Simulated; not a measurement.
## Two states of CrF3

```xyz
8
Lattice="4.8399 0.0000 0.0000 -2.4199 1.3971 4.0725 -2.4199 -4.1914 0.0000" Properties=species:S:1:pos:R:3 pbc="T T T"
Cr    0.0000    0.0000    0.0000
Cr   -2.4199   -1.3972    2.0362
F     2.0690    0.0000    3.0544
F    -3.4545   -2.3996    3.0543
F    -1.0345   -1.7918    3.0543
F    -2.0690   -2.7943    1.0181
F     3.4545   -0.3947    1.0181
F     1.0345   -1.0025    1.0181
```

Single point with r2SCAN, with U_eff = 4.68 eV on Cr d (all-electron-ortho-atomic projectors). Cutoff 500 eV, PAW datasets, 5×5×5 Γ-centred k mesh, fermi-dirac filling (width 0.1 eV).

State A: Cr1 up, Cr2 up (collinear spin). State B: Cr1 up, Cr2 down (collinear spin).

**Question.** Compare the two self-consistent states.

**Answer.** State B is lower by 14.4 meV an atom at zero smearing.

```csv
state,free energy (meV/atom),largest moment in a small sphere (μB),net moment (μB/cell),gap on mesh (eV),pressure (GPa),largest force (eV/Å)
A,14.4,2.26,6.00,4.42,54.8,1.67
B,0.0,2.24,0.00,5.58,53.7,1.60
```

Origin: a known structure type with other elements, at an estimated volume, so it need not be a known compound. Caveats: an odd or shifted mesh can miss the band edges, so this level's true gap may be smaller; atoms or cell far from equilibrium.

Of two timed runs behind this (inputs of 8 atoms), the shorter took 82 s of wall time and the longer 89 s, on one thread (processor not recorded). The program was a development build.
